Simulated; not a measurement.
**Formation energy of RbLuSe2 in the NaFeO2-type structure**

Computed with an electronic-structure code (plane waves, PAW, 420 eV cutoff): PBE, scalar-relativistic, no spin polarisation, Γ-centred 10×10×10 mesh, 0.05 eV Gaussian smearing. The datasets are the program's generated set soft_2.

The start was a prototype's sites filled with these elements; the Crystallography Open Database holds the compound in this structure.

The structure is trigonal, space group R-3m (No. 166). Conventional cell: a = 4.169 Å, b = 4.169 Å, c = 23.929 Å, α = 90.00°, β = 90.00°, γ = 120.00°. Around Rb (site symmetry -3m) lie 6 Se at 3.44 Å. Lu (site symmetry -3m) is surrounded by 6 Se at 2.86 Å. Around Se (site symmetry 3m) lie 3 Lu at 2.86 Å. (Shells end 15 % past the nearest neighbour.)

The elements were computed in their standard states with the same datasets, cutoff and functional. Absolute energies hang on the potentials; compare differences alone.

Energy of the relaxed cell (4 atoms, smearing extrapolated to zero): -28944.660 eV. Elements, in eV/atom: Rb -3267.346, Lu -14732.426, Se -5469.079.

Task: What is the formation energy?

Result: [-28944.660 − (1 × -3267.346 + 1 × -14732.426 + 2 × -5469.079)] / 4 = -1.68 eV/atom, or -162 kJ per mole of atoms.

The value is for 0 K, without zero-point energy. Uncorrected semilocal values for oxides, chalcogenides and halides often miss by tenths of an eV an atom. A negative value shows stability against the elements alone, not against other compounds or structures.

Bader charges against formal ones: Rb +0.77 (+1), Lu +1.86 (+3), Se −1.31 (−2). The cations give up 66 % of the formal charge; Bader charges stay under formal ones because the anions' density reaches into the cations' basins.

Formal charges Rb⁺, Lu³⁺, Se²⁻ balance and leave closed shells on every ion, so a band insulator is expected, and the gap is 1.99 eV.

Kohn–Sham gaps of semilocal functionals lie under measured ones, often by a third or more. These numbers lack spin–orbit coupling.

The PBE single point behind this (4 atoms in its input) needed 44 s (wall time) on 2 threads of Intel Xeon 6975P-C (Granite Rapids), with a peak memory of 1.4 GiB. Command: `dft run input.yaml --threads 2 --pin off --max-ram 2662MiB --backend cpu --events-out ev --progress --plain --runs-dir out`. The host was shared, so the time is rough. The program was a development build.
